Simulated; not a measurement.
# H-CC-F chair monolayer in a perpendicular field

What dipole does a perpendicular field induce in the H-CC-F chair monolayer, and does the gap follow? A positive field points along +c.

Calculated with an electronic-structure code; plane-wave DFT, PBE-D3(BJ), built-in PAW.

## (1) Starting point

The cell holds 4 atoms: 1 F, 2 C and 1 H. Cell: a = 2.508 Å, b = 2.508 Å, c = 36.807 Å, α = 90.0°, β = 90.0°, γ = 120.0°. Vacuum lies along c.

## (2) Relaxation

The starting cell is a guess, so the in-plane lattice and the atoms are relaxed first, with the slab cut off from its images along the normal.

Contents of input.yaml:

```yaml
crystal:
  lattice:
    - [2.508, 0.0, 0.0]
    - [-1.254, 2.1719917127, 0.0]
    - [0.0, 0.0, 36.8066666657]
  atoms:
    - { symbol: F, position: [0.6666666667, 0.3333333333, 0.4605143996] }
    - { symbol: C, position: [0.6666666667, 0.3333333333, 0.4966491578] }
    - { symbol: C, position: [0.3333333333, 0.6666666667, 0.5104147799] }
    - { symbol: H, position: [0.3333333333, 0.6666666667, 0.5394856004] }
  periodic: [true, true, false]
kpoints:
  mp_grid: { grid: [18, 18, 1] }
hamiltonian:
  xc: pbe
  dispersion: d3bj
scf:
  occupations: { method: fermi_dirac, width: 0.05 }
  convergence: { dr2_threshold: 1.0e-09 }
relax:
  f_tol: 0.004
  max_steps: 90
  cell: {}
output:
  write_potential: true
  write_density: true
  volumetric_format: npy
```

Run with:

```console
> dft run input.yaml --threads 2 --pin off --max-ram 3072MiB --backend cpu --events-out ev --progress --plain --runs-dir out
```

Numbers of over 12 decimals in the logs are rounded to 6 here.

The program printed:

```text
Warning: relax.cell: scf.convergence.dr2_threshold = 1e-9 eV is looser than the 2.40121918001e-10 eV advised for a relaxation that steers and ends on the stress (1e-10 eV for each atom of the cell: 4, times the square of relax.cell.stress_2d_tol = 0.05 N/m over 12.9 Å (the atoms' height at the walk's start and 5 Å past either face), 3.874e-2 GPa, over a crystal's default 0.05). What an SCF threshold leaves in a stress goes as its square root, and in the free energy as the threshold itself, and one threshold admits the most on a small cell: [figures from the program's tests cut] Set scf.convergence.dr2_threshold to 2.40121918001e-10 eV or tighter. [rest of the remark cut]
Engine: dft, aarch64-unknown-linux-gnu
Pseudopotentials: kind: paw
Pseudopotential: F, paw, valence charge 7, recommended cutoff 420 eV (normal), F.paw
Pseudopotential: C, paw, valence charge 4, recommended cutoff 420 eV (normal), C.paw
Pseudopotential: H, paw, valence charge 1, recommended cutoff 420 eV (normal), H.paw
Functional definition: PBE
  parameter kappa = 0.804
  parameter beta = 0.066725
  exchange = pbe_x(kappa = kappa, mu = beta*pi^2/3)
  correlation = pbe_c(beta = beta)
Crystal: 4 atoms, lattice volume = 200.499 Å³
Basis set: ecut = 420 eV, 3945 PW (Γ), exchange–correlation on 36×36×500 points (8 copies of the dense FFT grid, shifted against one another)
Bands: 12, of which v1, the nominal top of the filled ones, is band 8 counted from 1 (7 counted from 0)
Symmetry: 6 space group operations
Space group: P3m1 (ITA 156), of the structure as read, at distance tolerance 5.9e-5 Å
k-points: 37 of 324 (time reversal used)
Non-local potential: F, projectors of the file, l = 0: 2, l = 1: 2, l = 2: 1
Non-local potential: C, projectors of the file, l = 0: 2, l = 1: 2, l = 2: 1
Non-local potential: H, projectors of the file, l = 0: 2, l = 1: 1
PAW form: soft (Blöchl's): semilocal exchange-correlation on the pseudo side does not see the compensation charge
PAW one-centre angular grid: F, 110 points (default); XC on 64 Gauss nodes
PAW one-centre angular grid: C, 110 points (default); XC on 64 Gauss nodes
PAW one-centre angular grid: H, 110 points (default); XC on 64 Gauss nodes
Initial density: superposition of atomic densities (neutral atoms: chi_scale 0, normalization atom), corrected by the library's trained network
Initial wavefunctions: pseudopotential atomic-orbital guess
Functional: x = pbe(κ = 0.804, μ = 0.219515), c = pbe(β = 0.066725)
SCF iter   1: F=—  HF=-1325.378386 eV  |F-HF|=—  |Δ(HF+E_count)|=         —  Δρ=3.68e-3  dr2=9.49e-2  ethr=1.77e-3  ⟨swp⟩=11.4  Hψ=4396  notcnv=0
preconditioner: auto → Resta (q_TF=auto, 1.790 Å⁻¹)  ε∞=1.4  [insulator: Δε(μ)=2.853 eV  Ē_g=16.975 eV  σ=0.050 eV  W_gap=1.00  n_scr=20 (ndim 8)  ℏωp=10.5 eV  f_vac=0.839  D(μ)=0.00/eV (n_scr^D=0)  ε∞_Penn≈1.4  vacuum switching on, ρ_ref=2.1e-2 e/Å³]
SCF iter   2: F=—  HF=-1325.368687 eV  |F-HF|=—  |Δ(HF+E_count)|=   9.70e-3  Δρ=4.60e-3  dr2=5.50e-2  ethr=5.93e-4  ⟨swp⟩=4.4  Hψ=1394  notcnv=0
SCF iter   3: F=—  HF=-1325.358585 eV  |F-HF|=—  |Δ(HF+E_count)|=   1.01e-2  Δρ=1.44e-3  dr2=2.70e-3  ethr=3.44e-4  ⟨swp⟩=3.7  Hψ=951  notcnv=0
SCF iter   4: F=—  HF=-1325.359161 eV  |F-HF|=—  |Δ(HF+E_count)|=   5.76e-4  Δρ=2.51e-4  dr2=9.28e-5  ethr=1.69e-5  ⟨swp⟩=4.2  Hψ=1157  notcnv=0
SCF iter   5: F=—  HF=-1325.359255 eV  |F-HF|=—  |Δ(HF+E_count)|=   9.31e-5  Δρ=7.71e-5  dr2=6.58e-6  ethr=5.80e-7  ⟨swp⟩=2.9  Hψ=1055  notcnv=0
SCF iter   6: F=—  HF=-1325.359261 eV  |F-HF|=—  |Δ(HF+E_count)|=   6.12e-6  Δρ=2.23e-5  dr2=9.65e-7  ethr=4.11e-8  ⟨swp⟩=3.0  Hψ=903  notcnv=0
SCF iter   7: F=—  HF=-1325.359212 eV  |F-HF|=—  |Δ(HF+E_count)|=   4.86e-5  Δρ=6.16e-6  dr2=6.00e-8  ethr=6.03e-9  ⟨swp⟩=2.6  Hψ=843  notcnv=0
SCF iter   8: F=—  HF=-1325.359212 eV  |F-HF|=—  |Δ(HF+E_count)|=   2.60e-8  Δρ=2.05e-6  dr2=4.33e-9  ethr=3.75e-10  ⟨swp⟩=2.7  Hψ=840  notcnv=0
SCF iter   9: F=-1325.359212 eV  HF=-1325.359212 eV  |F-HF|=1.65e-9  |Δ(HF+E_count)|=   2.21e-8  Δρ=6.06e-7  dr2=2.86e-10  ethr=6.25e-12  ⟨swp⟩=10.5  Hψ=3122  notcnv=0
SCF 1 converged in 9 iterations: F = -1325.359212 eV  dr2 = 2.86e-10
  greatest PAW one-centre occupation: 0.935 electrons in one spin orbital (limit 2), on the F atom at site 0 (counted from 0), in its partial waves of l = 0
relax step   1: F+E_penalty+E_count = -1325.35921214 eV  Δ(F+E_penalty+E_count) = +0.000e0 eV  max|allowed force component| = 1.995e0 eV/Å  Δτ_max = 0.0000 Å  P = +6.696 N/m  Ω = 200.499 Å³  fix = [c, alpha, beta]  reactions: c +0.000 N/m  (9 SCF iters, accepted)
Crystal: 4 atoms, lattice volume = 206.841 Å³
Basis set: ecut = 420 eV, 4113 PW (Γ), exchange–correlation on 36×36×500 points (8 copies of the dense FFT grid, shifted against one another)
Initial density: handed on by an earlier stage of this run
Initial wavefunctions: those handed on with the density
iter 1 solved again at ethr=1.90e-4 eV; its pass at ethr=3.10e-3 eV (dr2=3.04e-2 eV) is discarded
SCF iter   1: F=—  HF=-1325.453103 eV  |F-HF|=—  |Δ(HF+E_count)|=         —  Δρ=3.31e-3  dr2=3.22e-2  ethr=1.90e-4  ⟨swp⟩=2.1  Hψ=4440  notcnv=0
preconditioner: auto → Resta (q_TF=auto, 1.781 Å⁻¹)  ε∞=1.4  [insulator: Δε(μ)=2.310 eV  Ē_g=15.882 eV  σ=0.050 eV  W_gap=1.00  n_scr=20 (ndim 8)  ℏωp=10.3 eV  f_vac=0.845  D(μ)=0.00/eV (n_scr^D=0)  ε∞_Penn≈1.4  vacuum switching on, ρ_ref=1.8e-2 e/Å³]
SCF iter   2: F=—  HF=-1325.443890 eV  |F-HF|=—  |Δ(HF+E_count)|=   9.21e-3  Δρ=1.75e-3  dr2=4.86e-3  ethr=1.90e-4  ⟨swp⟩=2.9  Hψ=916  notcnv=0
SCF iter   3: F=—  HF=-1325.443336 eV  |F-HF|=—  |Δ(HF+E_count)|=   5.54e-4  Δρ=8.36e-4  dr2=1.76e-3  ethr=3.03e-5  ⟨swp⟩=3.4  Hψ=1070  notcnv=0
SCF iter   4: F=—  HF=-1325.443025 eV  |F-HF|=—  |Δ(HF+E_count)|=   3.11e-4  Δρ=2.87e-4  dr2=9.18e-5  ethr=1.10e-5  ⟨swp⟩=2.8  Hψ=824  notcnv=0
SCF iter   5: F=—  HF=-1325.443094 eV  |F-HF|=—  |Δ(HF+E_count)|=   6.91e-5  Δρ=7.51e-5  dr2=4.78e-6  ethr=5.74e-7  ⟨swp⟩=2.6  Hψ=853  notcnv=0
SCF iter   6: F=—  HF=-1325.443098 eV  |F-HF|=—  |Δ(HF+E_count)|=   3.84e-6  Δρ=1.64e-5  dr2=2.00e-7  ethr=2.99e-8  ⟨swp⟩=3.0  Hψ=937  notcnv=0
SCF iter   7: F=—  HF=-1325.443053 eV  |F-HF|=—  |Δ(HF+E_count)|=   4.47e-5  Δρ=4.57e-6  dr2=2.86e-8  ethr=1.25e-9  ⟨swp⟩=2.5  Hψ=817  notcnv=0
SCF iter   8: F=—  HF=-1325.443053 eV  |F-HF|=—  |Δ(HF+E_count)|=   1.10e-8  Δρ=1.45e-6  dr2=2.31e-9  ethr=1.79e-10  ⟨swp⟩=2.8  Hψ=865  notcnv=0
SCF iter   9: F=-1325.443053 eV  HF=-1325.443053 eV  |F-HF|=1.21e-10  |Δ(HF+E_count)|=   1.16e-9  Δρ=2.65e-7  dr2=5.15e-11  ethr=6.25e-12  ⟨swp⟩=9.9  Hψ=2954  notcnv=0
[...]
relax step   4: F+E_penalty+E_count = -1325.45699061 eV  Δ(F+E_penalty+E_count) = -2.270e-4 eV  max|allowed force component| = 1.056e-2 eV/Å  Δτ_max = 0.0039 Å  P = -0.084 N/m  Ω = 209.459 Å³  energy of the carried Pulay correction = -7.997e-3 eV  fix = [c, alpha, beta]  reactions: c -0.000 N/m  (7 SCF iters, accepted)
[...]
relax step   5: F+E_penalty+E_count = -1325.45709665 eV  Δ(F+E_penalty+E_count) = -1.060e-4 eV  max|allowed force component| = 3.413e-3 eV/Å  Δτ_max = 0.0003 Å  P = -0.012 N/m  Ω = 209.351 Å³  energy of the carried Pulay correction = -7.903e-3 eV  fix = [c, alpha, beta]  reactions: c -0.000 N/m  (6 SCF iters, accepted)
[...]
relax step   6: F+E_penalty+E_count = -1325.46749760 eV  Δ(F+E_penalty+E_count) = -1.040e-2 eV  max|allowed force component| = 3.270e-3 eV/Å  Δτ_max = 0.0000 Å  P = +0.354 N/m  Ω = 209.351 Å³  fix = [c, alpha, beta]  reactions: c +0.000 N/m  stress off target by 3.54e-1 N/m on what of the cell is left free  SCF on the basis re-selected at this cell (its energy is not comparable with the rows above)  (7 SCF iters)
[...]
relax step   7: F+E_penalty+E_count = -1325.46723864 eV  Δ(F+E_penalty+E_count) = +2.590e-4 eV  max|allowed force component| = 1.472e-2 eV/Å  Δτ_max = 0.0003 Å  P = +0.043 N/m  Ω = 209.822 Å³  energy of the carried Pulay correction = -4.141e-4 eV  fix = [c, alpha, beta]  reactions: c +0.000 N/m  (7 SCF iters, accepted)
[...]
relax step   8: F+E_penalty+E_count = -1325.46718902 eV  Δ(F+E_penalty+E_count) = +4.962e-5 eV  max|allowed force component| = 2.808e-4 eV/Å  Δτ_max = 0.0002 Å  P = +0.001 N/m  Ω = 209.883 Å³  energy of the carried Pulay correction = -4.681e-4 eV  fix = [c, alpha, beta]  reactions: c +0.000 N/m  (5 SCF iters, accepted)
iter 1 solved again at ethr=3.77e-7 eV; its pass at ethr=3.10e-3 eV (dr2=6.03e-5 eV) is discarded
SCF iter   1: F=—  HF=-1325.467532 eV  |F-HF|=—  |Δ(HF+E_count)|=         —  Δρ=2.05e-5  dr2=6.00e-8  ethr=3.77e-7  ⟨swp⟩=5.0  Hψ=5916  notcnv=0
eigensolver tolerance schedule: the retry pair's looser diagonalisation over-reported the residual by 1004.89 of it (diagonalisation noise at 0.14 of the residual, at the tolerance the schedule requests for it); recorded, not acted on — ethr = c·dr2/N_el stays at c = 1.0e-1
preconditioner: auto → Resta (q_TF=auto, 1.777 Å⁻¹)  ε∞=1.4  [insulator: Δε(μ)=2.598 eV  Ē_g=15.724 eV  σ=0.050 eV  W_gap=1.00  n_scr=20 (ndim 8)  ℏωp=10.3 eV  f_vac=0.843  D(μ)=0.00/eV (n_scr^D=0)  ε∞_Penn≈1.4  vacuum switching on, ρ_ref=1.8e-2 e/Å³]
SCF iter   2: F=—  HF=-1325.467623 eV  |F-HF|=—  |Δ(HF+E_count)|=   9.12e-5  Δρ=9.83e-6  dr2=1.46e-8  ethr=3.75e-10  ⟨swp⟩=3.8  Hψ=1091  notcnv=0
SCF iter   3: F=—  HF=-1325.467686 eV  |F-HF|=—  |Δ(HF+E_count)|=   6.31e-5  Δρ=3.06e-6  dr2=1.07e-8  ethr=9.13e-11  ⟨swp⟩=3.4  Hψ=1028  notcnv=0
iter 4 met the thresholds in force, and the SCF goes on: an eigenvalue changes by 25.86 meV, over its tolerance of 1.20 meV (output.eigenvalues, Limitations)
SCF iter   4: F=-1325.467696 eV  HF=-1325.467694 eV  |F-HF|=1.94e-6  |Δ(HF+E_count)|=   7.70e-6  Δρ=8.29e-7  dr2=7.49e-10  ethr=6.25e-12  ⟨swp⟩=14.9  Hψ=4388  notcnv=0
iter 5 met the thresholds in force, and the SCF goes on: an eigenvalue changes by 5.65 meV, over its tolerance of 1.01 meV (output.eigenvalues, Limitations)
SCF iter   5: F=-1325.467696 eV  HF=-1325.467696 eV  |F-HF|=1.87e-7  |Δ(HF+E_count)|=   1.75e-6  Δρ=1.61e-7  dr2=1.48e-11  ethr=4.68e-12  ⟨swp⟩=11.4  Hψ=3609  notcnv=0
Mixer restart at iter 5: flushing history
SCF iter   6: F=-1325.467696 eV  HF=-1325.467696 eV  |F-HF|=2.11e-11  |Δ(HF+E_count)|=   1.87e-7  Δρ=1.32e-7  dr2=2.72e-11  ethr=1.00e-12  ⟨swp⟩=9.3  Hψ=3226  notcnv=0
SCF 9 converged in 6 iterations: F = -1325.467696 eV  dr2 = 2.72e-11
relax step   9: F+E_penalty+E_count = -1325.46769587 eV  Δ(F+E_penalty+E_count) = -5.069e-4 eV  max|allowed force component| = 3.884e-4 eV/Å  Δτ_max = 0.0000 Å  P = +0.008 N/m  Ω = 209.883 Å³  fix = [c, alpha, beta]  reactions: c +0.000 N/m  stress off target by 8.10e-3 N/m on what of the cell is left free  SCF on the basis re-selected at this cell (its energy is not comparable with the rows above)  (6 SCF iters)
basis re-selected at this cell: Δ(F+E_penalty+E_count) = -5.069e-4 eV, ΔP = +0.007 N/m vs the last step (what re-selecting the basis moved, of the pressure what is left beyond the Pulay correction that the steps carried, after the strain that the cell walked since its last selection, with what the two solves' SCF thresholds leave and, on support functions, any second-order correction that the steps lacked; it is no m [...]
WARN: The output density's exchange-correlation potential varies sharply where the density is thin. Do not read a vacuum level from v_tot or v_xc, or from such a field of the output density. On a cell that repeats whose density bears no net charge and no dipole along the vacuum's axis use v_es (v_loc + v_h of the components); under efield.dipole_correction with no amplitude use v_es + v_field, which holds any externa [...]
SCF converged after 6 iterations
an eigenvalue changed by more than its tolerance at an iteration that met the thresholds in force, so the SCF went on 2 times, its first undamped step at iteration 5: the last check found none over its tolerance
Free energy (F): -1325.467696 eV
Harris-Foulkes:  -1325.467696 eV  (|F-HF|=2.11e-11)
Internal energy: -1325.467696 eV  (E = F + TS)
E sigma→0 (E₀):  -1325.467696 eV
Fermi energy:    -4.677514 eV
--- Per-component energies (eV) ---
  E_band       = -234.770888
  E_kinetic    = 401.546468
  E_local      = -33368.236301  (includes V_loc(G=0)·N_el)
  E_nonlocal   = 128.219932
  E_hartree    = 16458.060415
  E_xc         = -184.645146
  E_vxc        = -232.724812  (∫ρ·V_xc dr)
  E_paw        = -399.220470  (= ΣΔE_a)
  E_vpaw       = -79.697760  (= ΣTr[D̂ρ^β])
  E_aug_tail   = 0.000673  (compensation charges beyond the density's cutoff)
  E_ewald      = 15639.085417
  E_disp       = -0.278683  (pairwise vdW)
  E_smearing   = -0.000000  (= −TS)
  E_closure    = 0.000000  (closes the sum)
  Σ components = -1325.467696   (vs F -1325.467696, Δ=0.00e0)
--- Forces (eV/Å), atoms counted from 1 ---
  atom   1  F     -0.00000000    -0.00000000     0.00009289
  atom   2  C      0.00000000     0.00000000    -0.00038656
  atom   3  C      0.00000000    -0.00000000     0.00018802
  atom   4  H      0.00000000     0.00000000     0.00011284
  max |Σ_I F_I| component: 7.19e-6 eV/Å
--- 2D stress c σ (N/m, compression-positive) ---
        0.008099       0.000000      -0.000000
       -0.000000       0.008099       0.000000
       -0.000000       0.000000       0.000000
  P = ½ c Tr σ = 0.0081 N/m
--- Band table (eV; the first three rows and the last of 37) ---
  k-point 0: bands = [... 4 lower, -9.0785, -9.0785, -5.9889, -5.9889, -3.3879 (-3.3879°), -2.2563, -1.6867, -0.8612]
  k-point 1: bands = [... 4 lower, -9.2366, -9.1404, -6.2356, -6.0803, -3.2952 (-3.2951°), -2.1618, -1.5901, -0.7587]
  k-point 2: bands = [... 4 lower, -9.6688, -9.3195, -6.8321, -6.3124, -3.0286 (-3.0286°), -1.8799, -1.3060, -0.4669]
  k-point 36: bands = [... 4 lower, -12.0733, -11.9265, -9.3376, -8.4513, 2.0933, 2.4692, 4.0587, 6.1416]
  ° read free of the cell's end (the report's vacuum.weakly_bound_levels)
--- Relaxed structure (7 steps of the walk, 7 accepted, 2 SCFs on fresh bases) ---
  F+E_penalty+E_count = -1325.46769587 eV   max|allowed force component| = 3.884e-4 eV/Å   (the final SCF, on the basis selected at the relaxed cell)
  cell:  # Å, volume = 209.8832 Å³
    - [2.566022, 0.0, 0]
    - [-1.283011, 2.222240, 0]
    - [0, 0, 36.8066666657]
  atoms:
    - { symbol: F, position: [0.666667, 0.333333, 0.459811] }
    - { symbol: C, position: [0.666667, 0.333333, 0.497133] }
    - { symbol: C, position: [0.333333, 0.666667, 0.510056] }
    - { symbol: H, position: [0.333333, 0.666667, 0.540065] }
```

Run time: 48 s. Hardware: 2 threads of Arm Neoverse V1, shared host; peak memory 0.45 GiB.

Relaxation path:

```csv
step,energy less that of the first step (eV),largest force component (eV/Å),volume (Å³)
1,0.0000,1.9950,200.50
2,-0.0838,0.9019,206.84
3,-0.0976,0.1720,209.04
4,-0.0978,0.0106,209.46
5,-0.0979,0.0034,209.35
6*,-0.1083,0.0033,209.35
7,-0.1080,0.0147,209.82
8,-0.1080,0.0003,209.88
9*,-0.1085,0.0004,209.88
```

Relaxation steps marked * repeat the geometry before them on a plane-wave basis chosen anew for their cell, so energy and pressure can jump there.

The run keeps the 6 symmetry operations that it works with, so distortions that break them were not tested.

```csv
cell as run,before,after,change
a (Å),2.508,2.566,+2.3 %
b (Å),2.508,2.566,+2.3 %
```

The atoms that moved most (Å, along periodic axes as changes of fractional coordinates times the final cell, across vacuum about the mean position):

```csv
atom,dx,dy,dz,length
F1,0.000,0.000,-0.026,0.026
H4,0.000,0.000,0.021,0.021
C2,0.000,0.000,0.018,0.018
C3,0.000,0.000,-0.013,0.013
```

Numbers from this step:

```
gap on the k-mesh : 2.601 eV
```

The lattice constant a goes from 2.508 to 2.566 Å.

(Part 1 of 2 ends here.)

[Logs are printed without paths, hosts, clocks, repeated set-up lines and the standing remarks that a program may print on its own settings, such as how far it seeks lower states.]

[Hosts, paths, dates, database ids (printed as entryN), source tags and the programs' standing remarks are cut or masked in the printed files.]

[Maps of the electrostatic potential energy from the program leave out the sawtooth potential of an applied field or a dipole correction, so their vacuum need not be flat; planar profiles and work functions include it.]
